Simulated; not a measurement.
**LuTe (zincblende): a single-point run**

Aim: a sound single-point run of LuTe (zincblende). The structure is shown as the input types it.

Method: DFT PBE, scalar-relativistic, plane waves, PAW.

2 further runs of the same task are left out: 2 set aside as unsound or not needed.

## (1) The structure to begin with

The structure is cubic, space group F-43m (No. 216). Conventional cell: a = 6.727 Å, b = 6.727 Å, c = 6.727 Å, α = 90.00°, β = 90.00°, γ = 90.00°. Lu (site symmetry -43m) has 4 Te at 2.91 Å as nearest neighbours. Te (site symmetry -43m) has 4 Lu at 2.91 Å as nearest neighbours.

As a file:

```cif
data_structure
_symmetry_space_group_name_H-M 'P 1'
_symmetry_Int_Tables_number 1
_cell_length_a 4.7568
_cell_length_b 4.7568
_cell_length_c 4.7568
_cell_angle_alpha 60.000
_cell_angle_beta 60.000
_cell_angle_gamma 60.000
_cell_volume 76.11
loop_
_atom_site_label
_atom_site_type_symbol
_atom_site_fract_x
_atom_site_fract_y
_atom_site_fract_z
_atom_site_occupancy
Lu1 Lu 0.00000 0.00000 0.00000 1
Te1 Te 0.25000 0.25000 0.25000 1
```

## (2) Input and run

Input file input.yaml:

```yaml
crystal:
  lattice:
    - [0.0, 3.3635695194, 3.3635695194]
    - [3.3635695194, 0.0, 3.3635695194]
    - [3.3635695194, 3.3635695194, 0.0]
  atoms:
    - { symbol: Lu, position: [0.0, 0.0, 0.0] }
    - { symbol: Te, position: [0.25, 0.25, 0.25] }
basis:
  ecutwfc: 420
  ecutrho_ratio: 4
kpoints:
  mp_grid: { grid: [6, 6, 6] }
hamiltonian:
  xc: pbe
scf:
  occupations: { method: gaussian, width: 5.0 }
  max_iter: 80
output:
  forces: true
  stress: true
```

Run with:

```sh
dft run input.yaml --threads 4 --pin off --max-ram 6144MiB --backend cpu --events-out ev --progress --plain --runs-dir out
```

Q: Will this input give a usable result? If not, why, and what should change?

The run converged and reported no error. Convergence says nothing about whether the input makes sense.

Look at the input: scf.occupations.width is 5.0. Occupations are smeared over electronvolts, wider than many features of the bands.

The test: set scf.occupations.width to 0.05.

Run times: of two timed runs behind this (inputs of 2 atoms), the shorter took 0.78 s of wall time and the longer 1.5 s, on 4 threads of Intel Xeon Platinum 8375C (Ice Lake). Of these: PBE single point, 0.78 s. The hosts were shared, so the times are rough. The program was a development build.
